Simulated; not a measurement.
An ordered 8-atom cell of Ga2PN on the wurtzite lattice (Pmc2_1) at its r2SCAN geometry, run in a plane-wave code at 3 levels of theory. (Calculated; spin-unpolarised; the phase may be known or hypothetical.)

The r2SCAN input:
```yaml
crystal:
  lattice:
    - [3.5129513189, 0.0, 0.0]
    - [0.0, 6.087030211, 0.0]
    - [0.0, 0.0, 5.7572822593]
  atoms:
    - { symbol: "N", position: [0.0, 0.6519885434, 9.6797e-06] }
    - { symbol: P, position: [0.5, 0.1709218572, 0.0011881614] }
    - { symbol: P, position: [0.5, 0.8290781428, 0.5011881614] }
    - { symbol: "N", position: [0.0, 0.3480114566, 0.5000096797] }
    - { symbol: Ga, position: [0.0, 0.6366944216, 0.3434629328] }
    - { symbol: Ga, position: [0.5, 0.2041183951, 0.4053392262] }
    - { symbol: Ga, position: [0.5, 0.7958816049, 0.9053392262] }
    - { symbol: Ga, position: [0.0, 0.3633055784, 0.8434629328] }
kpoints:
  mp_grid: { grid: [8, 4, 4] }
  band_path:
    path:
      - [0.0, 0.0, 0.0]
      - [0.5, 0.0, 0.0]
      - [0.5, 0.5, 0.0]
      - [0.0, 0.5, 0.0]
      - [0.0, 0.0, 0.5]
      - [0.5, 0.0, 0.5]
      - [0.5, 0.5, 0.5]
      - [0.0, 0.5, 0.5]
      - [0.0, 0.216146, 0.0]
    npoints: 1
hamiltonian:
  xc: r2scan
scf:
  occupations: { method: fixed }
  n_extra_bands: 6
output:
  forces: true
  stress: true
  eigenvalues: true
```

Main results, then, where recorded, the levels near the gap in eV from the Fermi energy (columns number the bands from 0), one row a point of the path (Γ, X, S, Y, Z, U, R, T, Y–Γ (0.57)):
```
Crystal: 8 atoms, lattice volume = 123.111 Å³
Symmetry: 4 space group operations
Space group: Pmc21 (ITA 26)
```
```
Basis set: ecut = 500 eV, 3123 PW (Γ)
k-points: 45 of 128 (time reversal used)
SCF 1 converged in 8 iterations: F = -17452.229969 eV  dr2 = 2.58e-8
Free energy (F): -17452.229969 eV
Fermi energy:    8.822634 eV
--- Forces (eV/Å), atoms counted from 1 ---
  atom   1  N       0.00000      0.00034      0.00025
  atom   2  P       0.00000    -0.00169      0.00052
  atom   3  P       0.00000      0.00169      0.00052
  atom   4  N       0.00000    -0.00034      0.00025
  atom   5  Ga      0.00000      0.00047    -0.00301
  atom   6  Ga      0.00000    -0.00065      0.00225
  atom   7  Ga      0.00000      0.00065      0.00225
  atom   8  Ga      0.00000    -0.00047    -0.00301
--- Stress (GPa, compression-positive) ---
       -0.093328       0.000000       0.000000
        0.000000       0.046208       0.000000
        0.000000       0.000000      -0.019240
  P = ⅓ Tr σ = -0.0221 GPa (-0.221 kbar)
```
```tsv
band_33	band_34	band_35	band_36	band_37	band_38
-0.787	-0.250	-0.041	0.551	1.133	3.713
-2.903	-2.872	-2.168	3.040	3.605	3.785
-2.649	-2.079	-1.450	2.133	2.401	2.996
-1.286	-0.649	-0.033	2.314	2.388	4.075
-1.269	-0.339	-0.339	1.441	1.441	3.917
-3.232	-1.734	-1.734	2.851	2.851	4.228
-2.670	-1.726	-1.726	1.805	1.805	2.879
-2.399	-0.617	-0.617	2.430	2.430	3.903
-1.042	-0.450	0.001	1.194	1.893	3.838
```

The r2SCAN gap is indirect, 0.55 eV (Y–Γ (0.57 of the way from Y) to Γ), below the direct gap of 0.59 eV at Γ.

Question: Another run on the same cell gave
```
Basis set: ecut = 420 eV, 2405 PW (Γ)
k-points: 27 of 64 (time reversal used)
SCF 1 stopped early in 6 iterations: F = -17413.477252 eV  dr2 = 7.13e-7
SCF 2 stopped early in 8 iterations: F = -17416.430615 eV  dr2 = 1.46e-6
hybrid outer 1: dexx = +3.932e-2 eV, tail = 1.20e-4 eV
SCF 3 converged in 6 iterations: F = -17416.429543 eV  dr2 = 5.95e-10
hybrid outer 2: dexx = +3.150e-6 eV, tail = 6.00e-8 eV, Δε = 2.70e-3 eV, ΔF = 2.87e-3 eV/Å
Free energy (F): -17416.429542 eV
Fermi energy:    8.499344 eV
--- Forces (eV/Å), atoms counted from 1 ---
  atom   1  N       0.00000      0.00001    -0.00758
  atom   2  P       0.00000    -0.02910    -0.00163
  atom   3  P       0.00000      0.02910    -0.00163
  atom   4  N       0.00000    -0.00001    -0.00758
  atom   5  Ga      0.00000    -0.08580    -0.06400
  atom   6  Ga      0.00000      0.06276      0.07324
  atom   7  Ga      0.00000    -0.06276      0.07324
  atom   8  Ga      0.00000      0.08580    -0.06400
--- Stress (GPa, compression-positive) ---
        0.802992       0.000000       0.000000
        0.000000       0.362168       0.000000
        0.000000       0.000000       0.078330
  P = ⅓ Tr σ = 0.4145 GPa (4.145 kbar)
```
```tsv
band_33	band_34	band_35	band_36	band_37	band_38
-0.829	-0.255	-0.045	1.067	1.698	4.238
-3.128	-2.955	-2.200	3.536	4.162	4.482
-2.706	-2.265	-1.458	2.641	2.961	3.648
-1.296	-0.677	-0.032	2.863	3.019	4.757
-1.313	-0.353	-0.353	1.989	1.989	4.486
-3.451	-1.733	-1.733	3.463	3.463	4.795
-2.763	-1.705	-1.705	2.372	2.372	3.352
-2.438	-0.639	-0.639	2.989	2.989	4.548
-1.075	-0.466	0.001	1.705	2.473	4.409
```
Which level of theory and mesh gave it?

Answer: It is HSE06, judged by the exchange loop and the size of the gap (a near hybrid could fit too), on 4×4×4; the blocks that differ from the first input, but for the band path:
```yaml
kpoints:
  mp_grid: { grid: [4, 4, 4] }
hamiltonian:
  xc: hse06
```
HSE06 gives an indirect gap of 1.07 eV, from Y–Γ (0.57 of the way from Y) to Γ; the least direct gap is 1.11 eV at Γ. With the atoms held, the mean pressure is +0.4 GPa (compression positive). (The program warns that its thresholds are loose for a hybrid's stress.)

PBE0. Against the first input these blocks differ (the band path and keys that only write files left aside):
```yaml
kpoints:
  mp_grid: { grid: [4, 4, 4] }
hamiltonian:
  xc: pbe0
```

```
Basis set: ecut = 420 eV, 2405 PW (Γ)
k-points: 27 of 64 (time reversal used)
SCF 1 stopped early in 6 iterations: F = -17413.475806 eV  dr2 = 7.56e-7
SCF 2 stopped early in 8 iterations: F = -17417.076194 eV  dr2 = 9.24e-6
hybrid outer 1: dexx = +5.282e-2 eV, tail = 1.48e-4 eV
SCF 3 converged in 7 iterations: F = -17417.075261 eV  dr2 = 1.33e-10
hybrid outer 2: dexx = +5.516e-6 eV, tail = 8.32e-8 eV, Δε = 3.08e-3 eV, ΔF = 3.05e-3 eV/Å
SCF 4 converged in 3 iterations: F = -17417.075261 eV  dr2 = 3.04e-10
hybrid outer 3: dexx = +3.137e-9 eV, tail = 7.13e-10 eV, Δε = 9.07e-5 eV, ΔF = 8.25e-5 eV/Å
Free energy (F): -17417.075261 eV
Fermi energy:    8.129636 eV
--- Forces (eV/Å), atoms counted from 1 ---
  atom   1  N       0.00000    -0.00320    -0.00635
  atom   2  P       0.00000    -0.02648      0.00180
  atom   3  P       0.00000      0.02648      0.00180
  atom   4  N       0.00000      0.00320    -0.00635
  atom   5  Ga      0.00000    -0.07662    -0.05694
  atom   6  Ga      0.00000      0.05037      0.06149
  atom   7  Ga      0.00000    -0.05037      0.06149
  atom   8  Ga      0.00000      0.07662    -0.05694
--- Stress (GPa, compression-positive) ---
        0.548962       0.000000       0.000000
        0.000000       0.160650       0.000000
        0.000000       0.000000      -0.120262
  P = ⅓ Tr σ = 0.1964 GPa (1.964 kbar)
```
```tsv
band_33	band_34	band_35	band_36	band_37	band_38
-0.812	-0.257	-0.045	1.738	2.398	4.950
-3.155	-2.976	-2.214	4.247	4.879	5.219
-2.726	-2.276	-1.455	3.350	3.671	4.368
-1.289	-0.685	-0.034	3.579	3.734	5.497
-1.304	-0.357	-0.357	2.686	2.686	5.204
-3.470	-1.734	-1.734	4.182	4.182	5.518
-2.774	-1.699	-1.699	3.076	3.076	4.055
-2.452	-0.649	-0.649	3.704	3.704	5.272
-1.062	-0.471	0.001	2.387	3.188	5.126
```

With PBE0 the valence top lies at Y–Γ (0.57 of the way from Y) and the conduction bottom at Γ, 1.74 eV higher; the smallest vertical gap, at Γ, is 1.78 eV. The mean pressure at these positions is +0.2 GPa, compression counted positive. (The program warns that its thresholds are loose for a hybrid's stress.)

Small level splittings and stresses of the hybrids carry the error of their coarser meshes.

Totals of different functionals can't be compared.

The meshes of the hybrids are coarse, so their gaps aren't converged to the digits shown.

Wall times with 8 atoms in the input: PBE band structure, 17 s; r2SCAN single point, 23 s; r2SCAN relaxation, 61 s; PBE relaxation, 66 s; HSE06 single point, 3.4 min; PBE0 single point, 3.5 min. They ran on 4 threads of Arm Neoverse V1. Launch command: `dft run input.yaml --threads 4 --pin off --max-ram 6451MiB --backend cpu --events-out ev --progress --plain --runs-dir out`. The times give a sense of scale, and aren't a controlled comparison. The hosts were shared, and the program was a development build.
